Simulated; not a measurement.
The calculation used DFT PBE, scalar-relativistic, plane waves, PAW. Settings: cutoff 420 eV, Γ-centred meshes spaced at most about 0.3 Å⁻¹, and about 0.25 Å⁻¹ or finer for metals (2π included), Gaussian smearing. Spin is collinear.

Each guess is relaxed in cell and atoms at zero pressure, on a coarse mesh first where it starts far from rest and then on a converged one. The steps can't lower the symmetry of the start, but it can rise. Energies are static (0 K, no zero-point motion).

Two unrelaxed guesses for TiSn5:

A.

```cif
data_structure
_symmetry_space_group_name_H-M 'F-43m'
_symmetry_Int_Tables_number 216
_cell_length_a 8.5295
_cell_length_b 8.5295
_cell_length_c 8.5295
_cell_angle_alpha 90.000
_cell_angle_beta 90.000
_cell_angle_gamma 90.000
_cell_volume 620.54
loop_
_atom_site_label
_atom_site_type_symbol
_atom_site_symmetry_multiplicity
_atom_site_Wyckoff_symbol
_atom_site_fract_x
_atom_site_fract_y
_atom_site_fract_z
_atom_site_occupancy
Ti1 Ti 4 a 0.00000 0.00000 0.00000 1
Sn1 Sn 4 d 0.25000 0.25000 0.75000 1
Sn2 Sn 16 e 0.62500 0.12500 0.87500 1
```

B.

```cif
data_structure
_symmetry_space_group_name_H-M 'P6/mmm'
_symmetry_Int_Tables_number 191
_cell_length_a 5.9162
_cell_length_b 5.9162
_cell_length_c 4.8886
_cell_angle_alpha 90.000
_cell_angle_beta 90.000
_cell_angle_gamma 120.000
_cell_volume 148.18
loop_
_atom_site_label
_atom_site_type_symbol
_atom_site_symmetry_multiplicity
_atom_site_Wyckoff_symbol
_atom_site_fract_x
_atom_site_fract_y
_atom_site_fract_z
_atom_site_occupancy
Ti1 Ti 1 a 0.00000 0.00000 0.00000 1
Sn1 Sn 2 c 0.33333 0.66667 0.00000 1
Sn2 Sn 3 g 0.50000 0.00000 0.50000 1
```

Question: Which guess leads to the lower structure, and by how much?

Answer: A ends lower, by 86 meV/atom. A: F-43m at 25.9 Å³/atom → F-43m at 27.3 Å³/atom; B: P6/mmm at 24.7 Å³/atom → P6/mmm at 29.3 Å³/atom. Counting all near atoms (those within 1.25 times the shortest distance at each site; a plus sign parts nearer from farther groups; a slash parts the counts of unlike sites), the end of A has Ti 16, Sn 6+6/16 and the end of B has Ti 6+12, Sn 4+4/12. End of A. Conventional cell: a = 8.685 Å. Around Ti lie 16 Sn at 3.60–3.76 Å; around Sn on a site of symmetry -43m lie 12 Sn at 3.60 Å and 4 Ti at 3.76 Å; around Sn on a site of symmetry 3m lie 6 Sn at 3.06–3.08 Å, 3 Ti at 3.60 Å and 3 Sn at 3.60 Å. End of B. Conventional cell: a = 5.929 Å, c = 5.766 Å. Ti is surrounded by 6 Sn at 3.42 Å; Sn on a site of symmetry -6m2 is surrounded by 9 Sn at 3.35–3.42 Å and 3 Ti at 3.42 Å; around Sn on a site of symmetry mmm lie 4 Sn at 2.96 Å and 4 Sn at 3.35 Å.

Ends held by symmetry can be saddle points. Neither end is the lowest form computed: that has space group R-3m (No. 166) and lies 178 meV/atom below the better end. Even the lowest of the cells shown lies +0.36 eV/atom against the elements. The magnetic state reached may not be the lowest. Some candidate types were left out of the draw beforehand, so a known form may be missing.
